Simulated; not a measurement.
All numbers below come from DFT PBE, scalar-relativistic, plane waves, PAW. Settings of the last relaxation (8-atom cell): 420 eV, 8×8×4 k points, Gaussian smearing of 0.10 eV, no spin polarisation.

Formation energies are uncorrected and count from the elements' standard states at the same level.

Task: Find a candidate tetragonal metal that holds Hg and 2 more elements, with a formation energy near −0.24 eV/atom and a density near 6.94 g/cm³, in a cell of 8 atoms.

Result: CdHg₃Te₄, space group P-4m2 (No. 115). Cd is surrounded by 4 Te at 2.87 Å; around Hg on a site of symmetry 2mm lie 4 Te at 2.88 Å; Hg on a site of symmetry -4m2 has 4 Te at 2.88 Å; Te on its first site has 2 Cd at 2.87 Å and 2 Hg at 2.88 Å; 1 more site not described.

```
Cd Hg Te
1.0
     4.69973    0.00000    0.00000
     0.00000    4.69973    0.00000
     0.00000    0.00000   13.26787
Cd Hg Te
1 3 4
Direct
  0.50000 0.50000 0.50000
  0.00000 0.00000 0.74949
  0.00000 0.00000 0.25051
  0.50000 0.50000 0.00000
  0.50000 0.00000 0.37617
  0.00000 0.50000 0.12531
  0.50000 0.00000 0.87469
  0.00000 0.50000 0.62383
```

| Property | Result |
| --- | --- |
| Volume per atom | 36.63 Å³ |
| Density | 6.94 g/cm³ |
| Formation energy | −0.24 eV/atom |
| Gap on the 8×8×4 mesh of the 8-atom cell | 0 eV (the bands meet within 0.015 eV) |

It was reached by relaxing an invented guess, and it needn't be the stable form of this composition. The answer needn't be unique; the calculation gave this one.

Spin–orbit coupling, which can matter for Hg and Te, is left out. The reference form of Te is held partly by dispersion forces, which this level lacks. A later test with randomly moved atoms came back to the same energy, though modes that don't fit the test's cell weren't probed.

Wall times with 8 atoms in the input, where recorded: PBE single point, 5 s; PBE cell relaxation, 66 s. They ran on 4 threads of Arm Neoverse V2. Launch command: `dft run input.yaml --threads 4 --pin off --max-ram 8192MiB --backend cpu --events-out ev --progress --plain --runs-dir out`. This isn't a like-for-like benchmark. The hosts were shared with other jobs. The program was a development build.
